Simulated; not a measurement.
# What moves the pressure of Nb?

```
CELL_PARAMETERS angstrom
-1.65491 1.65491 1.65491
1.65491 -1.65491 1.65491
1.65491 1.65491 -1.65491
ATOMIC_POSITIONS crystal
Nb 0.00000 0.00000 0.00000
```

The cell was built from the bcc type and relaxed in the same program, and has space group Im-3m; it needn't be a known or the stable phase.

Spin polarisation is left out, and whether a magnetic state lies lower isn't shown here.

Theory: DFT, PBE, all-electron LAPW, scalar-relativistic.

Settings: a Γ-centred 16×16×16 k mesh, Fermi–Dirac smearing of 0.08 eV, basis error target 1 meV/atom, no spin polarisation.

In this reference run the pressure is 0.0 GPa (positive in compression). Each change below is made alone, on the same k mesh, with fractional coordinates held unless an atom is moved; x, y and z are the Cartesian axes.

Question: Order the changes by the shift of the pressure, most negative first.
A. volume scaled by 1.02
B. no relativity
C. functional lda
D. spin-orbit coupling on
E. functional r2scan
F. volume scaled by 0.98

Answer: C (-9.8 GPa), A (-3.2 GPa), E (-1.1 GPa), D (0.0 GPa), B (+0.6 GPa), F (+3.6 GPa).

Run times: 7 timed runs behind this took 8.2 to 94 s of wall time each (median 9 s), on one thread (processor not recorded). The program was a development build.
